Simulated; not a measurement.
The calculation used an electronic-structure code, DFT PBE, scalar-relativistic, plane waves, PAW, and for the lanthanide a 4f-in-core norm-conserving potential. All cells share a 690 eV cutoff and Γ-centred k meshes spaced at most about 0.3 Å⁻¹ (about 0.25 or finer for metals, 2π included). No spin polarisation in the final relaxations.

These are static total energies at zero pressure.

Two relaxed structures of TbCl:

A.

```yaml
crystal:
  lattice:
    - [3.49101, 0.00000, 0.00000]
    - [0.00000, 3.49101, 0.00000]
    - [0.00000, 0.00000, 3.49101]
  atoms:
    - { symbol: Tb, position: [0.00000, 0.00000, 0.00000] }
    - { symbol: Cl, position: [0.50000, 0.50000, 0.50000] }
```

B.

```yaml
crystal:
  lattice:
    - [3.57895, 0.00000, 0.00000]
    - [0.00000, 3.57895, 0.00000]
    - [0.00000, 0.00000, 5.25078]
  atoms:
    - { symbol: Tb, position: [0.00000, 0.00000, 0.50000] }
    - { symbol: Cl, position: [0.00000, 0.00000, 0.00000] }
```

**Question.** Which is lower in energy, and by how much?

**Answer.** B is lower, by 94 meV/atom. A has the caesium chloride type, space group Pm-3m (No. 221), 21.3 Å³/atom and no gap on its mesh; B has space group P4/mmm (No. 123), 33.6 Å³/atom and no gap. Counting Cl atoms around Tb (those within 1.25 times the shortest such distance or 1.15 times the sum of covalent radii, 1.27 where that leaves under three), A has Tb 8 and B has Tb 2. The lower one is the more open, so pressure narrows the difference. Both come from invented guesses. A third cell relaxed alike, in P6/mmm, lies 138 meV/atom below the lower of the two.

Cells relaxed within their symmetry can be saddle points.

The lanthanide is trivalent by construction, without f bands, f moments or other valences.

Run times: 3 of the runs behind this (PBE cell relaxation; inputs of 2 atoms) took 62 s to 4.3 min of wall time each, on one thread of Intel Xeon at 2.5 GHz (Skylake/Cascade Lake). Launch command: `dft run input.yaml --threads 1 --pin off --max-ram 2560MiB --backend cpu --events-out ev --progress --plain --runs-dir out`. The hosts were shared, so the times are rough. The program was a development build.
